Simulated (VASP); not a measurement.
# TiAl: anharmonic free energy by thermodynamic integration

TiAl, P4/mmm (no. 123), 54 atoms in the cell. PBE, thermodynamic integration from the harmonic crystal; PAW potentials Ti, Al (PBE set).

Temperature (K): 750; Time per coupling point (ps): 60; Force field (from an earlier run): trained on the fly.

## Input

INCAR.step1:
```
SYSTEM = TiAl
ENCUT = 270
IBRION = 0
ISIF = 2
ISMEAR = 1
ISYM = 0
LCHARG = .False.
LWAVE = .False.
MDALGO = 4
ML_LMLFF = .True.
ML_MODE = run
ML_OUTBLOCK = 10
NHC_NCHAINS = 3
NHC_PERIOD = 40
NSW = 30000
NWRITE = 0
POTIM = 2.0
PREC = Normal
RANDOM_SEED = 251147 0 0
SCALEE = 0.019855
SIGMA = 0.2
TEBEG = 750
```

INCAR.step2, as INCAR.step1 but for:
```
- RANDOM_SEED = 251147 0 0
- SCALEE = 0.019855
+ RANDOM_SEED = 263991 0 0
+ SCALEE = 0.101667
```

INCAR.step3 to INCAR.step8 change the same tags again: RANDOM_SEED = 704998 0 0, 912542 0 0, 168729 0 0, 404031 0 0, 156613 0 0, 704981 0 0; SCALEE = 0.237234, 0.408283, 0.591717, 0.762766, 0.898333, 0.980145.

KPOINTS:
```
k-points
0
Gamma
  1 1 1
```

POSCAR:
```
TiAl
   1.00000000000000
     8.5119000000000007    0.0000000000000000    0.0000000000000000
     0.0000000000000000    8.5119000000000007    0.0000000000000000
     0.0000000000000000    0.0000000000000000   12.1773000000000007
  Ti              Al
    27    27
Direct
     0.9672530311621146    0.9483557143004415    0.9806782584246388
     0.9672534905986363    0.9483557455895754    0.3140117031971409
     0.9672537601436024    0.9483570506960326    0.6473457856174549
     0.9672529563817662    0.2816903415758565    0.9806798389742696
     0.9672553031099110    0.2816903931346166    0.3140112082627556
     0.9672560492120501    0.2816901186110677    0.6473451710439301
     0.9672532571412569    0.6150223060978497    0.9806793446318349
     0.9672540636993038    0.6150239757227202    0.3140123438807758
     0.9672556304585350    0.6150223789891022    0.6473446502524349
     0.3005868799432613    0.9483548599163595    0.9806786098982235
     0.3005874095421397    0.9483553197603192    0.3140118895910204
     0.3005869532972615    0.9483568891488744    0.6473452014038987
     0.3005872336740066    0.2816891589468619    0.9806801516184933
     0.3005896504633349    0.2816880120624604    0.3140110466157047
     0.3005888883046339    0.2816899037481322    0.6473450093228604
     0.3005868654883666    0.6150218277959849    0.9806794664833319
     0.3005874880579396    0.6150222930234255    0.3140117155243179
     0.3005862900595923    0.6150224939780885    0.6473452569043656
     0.6339205045669856    0.9483541712383965    0.9806775704408974
     0.6339207479377419    0.9483541639179978    0.3140119449539275
     0.6339203265885036    0.9483557846836835    0.6473464642442976
     0.6339202114487974    0.2816869102227215    0.9806791111311183
     0.6339223327591795    0.2816861201893011    0.3140110657064168
     0.6339229715890736    0.2816870514367735    0.6473458927293781
     0.6339202678559458    0.6150211622729485    0.9806783229043843
     0.6339207114016735    0.6150212532785307    0.3140127558689322
     0.6339204654952005    0.6150212518855094    0.6473460031943910
     0.1339201407923316    0.1150213935435304    0.1473450367721735
     0.1339223810816990    0.1150250739132054    0.4806781433986824
     0.1339204118848880    0.1150245191724590    0.8140124543949392
     0.1339204050507717    0.4483569374647902    0.1473456613078997
     0.1339219372694552    0.4483569574928896    0.4806780856663632
     0.1339205304585653    0.4483567963383479    0.8140122536725430
     0.1339192731556825    0.7816897985275721    0.1473454963437270
     0.1339209231623225    0.7816895047983025    0.4806789914644526
     0.1339199464135529    0.7816885907638782    0.8140119017219154
     0.4672538593962109    0.1150196673362062    0.1473448979320792
     0.4672564264115009    0.1150224567087047    0.4806795181581459
     0.4672527148025982    0.1150227018916827    0.8140123462714979
     0.4672549070227375    0.4483561132532184    0.1473454882362910
     0.4672546920893791    0.4483545369623405    0.4806791948088178
     0.4672526762929152    0.4483547100671922    0.8140121705185854
     0.4672543964607780    0.7816879912658535    0.1473451692494927
     0.4672543949269375    0.7816892755049976    0.4806798592242305
     0.4672523991004574    0.7816883939923847    0.8140122771352220
     0.8005864617468511    0.1150205323733184    0.1473450993467571
     0.8005887948704321    0.1150227034346243    0.4806795043662074
     0.8005883185544873    0.1150214345570027    0.8140120330745801
     0.8005864550887535    0.4483554032796203    0.1473456594129139
     0.8005882723606883    0.4483546666486367    0.4806787809838330
     0.8005884584373609    0.4483557767367088    0.8140117407967962
     0.8005859498497200    0.7816899138331609    0.1473455160001509
     0.8005875192121028    0.7816899652090917    0.4806799974855663
     0.8005876893370261    0.7816883180092503    0.8140111389085035
```

Commands (each step's output is kept before the next begins):
```
cat potpaw_PBE.64/Ti/POTCAR potpaw_PBE.64/Al/POTCAR > POTCAR
cp ../ML_FF ML_FF
cp ../DYNMATFULL DYNMATFULL
cp ../POSCAR.min POSCAR
cp INCAR.step1 INCAR
mpirun -np 8 vasp_gam > vasp.out
cp ../POSCAR.min POSCAR
cp INCAR.step2 INCAR
mpirun -np 8 vasp_gam > vasp.out
cp ../POSCAR.min POSCAR
cp INCAR.step3 INCAR
mpirun -np 8 vasp_gam > vasp.out
cp ../POSCAR.min POSCAR
cp INCAR.step4 INCAR
mpirun -np 8 vasp_gam > vasp.out
cp ../POSCAR.min POSCAR
cp INCAR.step5 INCAR
mpirun -np 8 vasp_gam > vasp.out
cp ../POSCAR.min POSCAR
cp INCAR.step6 INCAR
mpirun -np 8 vasp_gam > vasp.out
cp ../POSCAR.min POSCAR
cp INCAR.step7 INCAR
mpirun -np 8 vasp_gam > vasp.out
cp ../POSCAR.min POSCAR
cp INCAR.step8 INCAR
mpirun -np 8 vasp_gam > vasp.out
```

## Result

- Anharmonic free energy (meV/atom): 0.3
- Standard error (meV/atom): 0.0
- Harmonic free energy, classical (meV/atom): -159
- Sampled time (ps): 480.0

Integrand over the coupling parameter:

| Lambda | Weight | Integrand (meV/atom) | Standard error |
|---|---|---|---|
| 0.0199 | 0.0506 | 2.07 | 0.05 |
| 0.1017 | 0.1112 | 2.16 | 0.04 |
| 0.2372 | 0.1569 | 1.36 | 0.07 |
| 0.4083 | 0.1813 | 0.23 | 0.12 |
| 0.5917 | 0.1813 | 0.15 | 0.06 |
| 0.7628 | 0.1569 | -0.66 | 0.09 |
| 0.8983 | 0.1112 | -1.18 | 0.07 |
| 0.9801 | 0.0506 | -1.48 | 0.06 |

Limits: ML_FF is the force field of an earlier training run on this subject; POSCAR.min is its relaxed minimum; DYNMATFULL holds the modes at that minimum; forces come from a force field fitted to DFT on this subject alone.

VASP 6.6.1 took 953 s on 8 cores (Intel Xeon Platinum 8488C (Sapphire Rapids)), a shared host.
